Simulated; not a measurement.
MnSi: a bulk modulus from differences

The cell was reached from a generator's guess, though it ends in a space group that the part of the Crystallography Open Database at hand lists for this formula.

The calculation used an electronic-structure code, DFT PBE, scalar-relativistic, plane waves, PAW. Settings of the last relaxation (8-atom cell): 420 eV, 8×8×8 k points, Gaussian smearing of 0.10 eV, collinear spin.

```
CELL_PARAMETERS angstrom
4.51774 0.00000 0.00000
0.00000 4.51774 0.00000
0.00000 0.00000 4.51774
ATOMIC_POSITIONS crystal
Mn 0.13641 0.13641 0.13641
Mn 0.86359 0.63641 0.36359
Mn 0.36359 0.86359 0.63641
Mn 0.63641 0.36359 0.86359
Si 0.84518 0.84518 0.84518
Si 0.15482 0.34518 0.65482
Si 0.65482 0.15482 0.34518
Si 0.34518 0.65482 0.15482
```

The cell was set to several volumes, with shape and atoms relaxed at each where symmetry leaves them free. Pressure is positive in compression, and energies count from the lowest row. No row has a gap on its mesh.

```csv
row,V (Å³/atom),P (GPa),ΔE (meV/atom),largest moment (μB)
1,10.143,34.41,133.6,0.73
2,10.489,23.65,71.0,0.82
3,10.834,?,?,?
4,11.180,6.70,7.2,0.95
5,11.526,0.00,0.0,0.99
6,11.872,-5.75,6.3,1.01
7,12.217,-10.63,24.1,1.03
8,12.678,-15.92,62.8,1.05
```

Question: Find B = −V·ΔP/ΔV from rows 4 and 6 and from rows 1 and 2, and from the two its slope B′ and its value B0 at zero pressure.

Answer: Rows 4 and 6 give −(11.180 + 11.872)/2 × (-5.75 − (6.70))/(11.872 − 11.180) = 207.4 GPa at a mean pressure of 0.48 GPa. Rows 1 and 2 give −(10.143 + 10.489)/2 × (23.65 − (34.41))/(10.489 − 10.143) = 320.8 GPa at a mean pressure of 29.03 GPa. So B′ = (320.8 − 207.4)/(29.03 − (0.48)) = 3.97 and B0 = 207.4 − 3.97 × (0.48) = 205.5 GPa. A third-order Birch–Murnaghan fit to all the energies gives B0 = 206.4 GPa and B′ = 4.1.

Question: Estimate the pressure and energy of row 3.

Answer: From row 5, V0 = 11.526 × (1 + (0.00)/205.5) = 11.526 Å³/atom. Murnaghan's form P = (B0/B′)·[(V0/V)^B′ − 1] gives (205.5/3.97) × [(11.526/10.834)^3.97 − 1] = 14.42 GPa; the computed pressure is 14.50 GPa, so the estimate is off by -0.08 GPa. The work of compression from row 4, with the mean of the two pressures, gives ΔE = 7.2 + (14.42 + 6.70)/2 × (11.180 − 10.834)/160.2 × 1000 = 30.0 meV/atom (1 eV/Å³ = 160.2 GPa); the computed value is 30.0 meV/atom. Its largest moment is 0.89 μB.

The magnetic state reached may not be the lowest. All volumes keep the k mesh of the relaxed cell. The moments change along the series, which bends the curve. A later test with randomly moved atoms came back to the same energy, though modes that don't fit the test's cell weren't probed.

Wall times with 8 atoms in the input, where recorded: PBE cell relaxation (2 runs), 21 to 81 s each; PBE relaxation (7 runs), 59 to 76 s each. They ran on one thread of Intel Xeon 6975P-C (Granite Rapids). Launch command: `dft run input.yaml --threads 1 --pin off --max-ram 2560MiB --backend cpu --events-out ev --progress --plain --runs-dir out`. Each time covers all that its run computed. The hosts were shared with other jobs. The program was a development build.
